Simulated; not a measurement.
Computed with DFT PBE, scalar-relativistic, plane waves, PAW, and for the lanthanide a 4f-in-core norm-conserving potential. Settings: cutoff 770 eV, Γ-centred meshes spaced at most about 0.3 Å⁻¹, and about 0.25 Å⁻¹ or finer for metals (2π included), Gaussian smearing. No spin polarisation.

Each guess is relaxed in cell and atoms at zero pressure, on a coarse mesh first where it starts far from rest and then on a converged one. The steps can't lower the symmetry of the start, but it can rise. Energies are static (0 K, no zero-point motion).

Two unrelaxed guesses for ErBe3Pd:

A.

```
Er Be Pd
1.0
     3.52709    0.00000    0.00000
     0.00000    3.52709    0.00000
     0.00000    0.00000    3.52709
Er Be Pd
1 3 1
Direct
  0.00000 0.00000 0.00000
  0.00000 0.50000 0.50000
  0.50000 0.00000 0.50000
  0.50000 0.50000 0.00000
  0.50000 0.50000 0.50000
```

B.

```
Er Be Pd
1.0
     3.61062    0.00000    0.00000
     0.00000    3.61062    0.00000
     0.00000    0.00000    5.36998
Er Be Pd
1 3 1
Direct
  0.50000 0.50000 0.50000
  0.50000 0.00000 0.00000
  0.00000 0.50000 0.00000
  0.00000 0.00000 0.00000
  0.00000 0.00000 0.50000
```

**Question.** Do they relax into the same structure? If not, which is lower?

**Answer.** No. B ends lower, by 17 meV/atom. A: Pm-3m at 8.8 Å³/atom → Pm-3m (antiperovskite type) at 15.3 Å³/atom; B: P4/mmm at 14.0 Å³/atom → P4/mmm at 14.3 Å³/atom. Counting all near atoms (those within 1.25 times the shortest distance at each site; a plus sign parts nearer from farther groups; a slash parts the counts of unlike sites), the end of A has Er 12+8, Be 2, Pd 6 and the end of B has Er 12, Be 2/6, Pd 2. End of A. Conventional cell: a = 4.249 Å. Er has 12 Be at 3.00 Å; around Be lie 2 Pd at 2.12 Å, 4 Er at 3.00 Å and 8 Be at 3.00 Å; Pd has 6 Be at 2.12 Å. End of B. Conventional cell: a = 4.045 Å, c = 4.378 Å. Er has 4 Pd at 2.86 Å, 8 Be at 2.98 Å, 8 Be at 3.60 Å and 4 Er at 4.05 Å; around Be on a site of symmetry mmm lie 2 Be at 2.02 Å, 4 Be at 2.86 Å, 4 Er at 2.98 Å and 4 Pd at 2.98 Å; Pd is surrounded by 2 Be at 2.19 Å and 4 Er at 2.86 Å; 1 more site not described.

Ends held by symmetry can be saddle points. The k mesh leaves some 4 meV/atom of noise in the energy of each metallic cell.

The lanthanide is trivalent by construction, without f bands, f moments or other valences.
